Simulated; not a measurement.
This PbO₂ structure is the end of a relaxation. The cell was found from a structure generator's guess, not taken from experiment.

Level of theory: DFT PBE+D3(BJ), scalar-relativistic, plane waves, PAW. Cutoff 420 eV, Γ-centred mesh, Gaussian smearing, no spin polarisation.

```
Pb O
1.0
     2.34290   -3.12955    0.00000
     2.34290    3.12955    0.00000
     0.00000    0.00000    4.22653
Pb O
1 2
Direct
  0.00000 0.00000 0.00000
  0.32964 0.67036 0.00000
  0.67036 0.32964 0.00000
```

Formation energies are uncorrected and refer to the elements' standard structures at the same level (O₂ as a molecule).

(1) What space group does it have?

(2) How far does it lie from the elements in energy?

(3) Is it a metal?

## Answers

(1) Cmmm (No. 65). Conventional cell: a = 4.686 Å, b = 6.259 Å, c = 4.227 Å. Around Pb lie 2 O at 2.06 Å and 4 O at 2.57 Å; O has 1 Pb at 2.06 Å, 1 O at 2.13 Å, 2 O at 2.55 Å and 2 Pb at 2.57 Å.

(2) +0.02 eV/atom. The formation energy is too near zero to say whether this cell lies below the elements.

(3) Yes, bands cross the Fermi level on the 12×12×12 mesh.

The last run used a 12×12×12 mesh for its 3-atom cell and Gaussian smearing of 0.10 eV. For metals, differences of a few meV/atom aren't resolved. Spin–orbit coupling, which can matter for Pb, is left out. Symmetry constrained the relaxation, so the result can be a saddle point.

Wall times with 3 atoms in the input, where recorded: PBE+D3(BJ) single point, 6.9 s; PBE+D3(BJ) cell relaxation (2 runs), 4.8 to 7.5 min each. They ran on one thread of Intel Xeon at 2.5 GHz (Skylake/Cascade Lake). Each time covers all that its run computed. The hosts were shared, so the times are rough. The program was a development build.
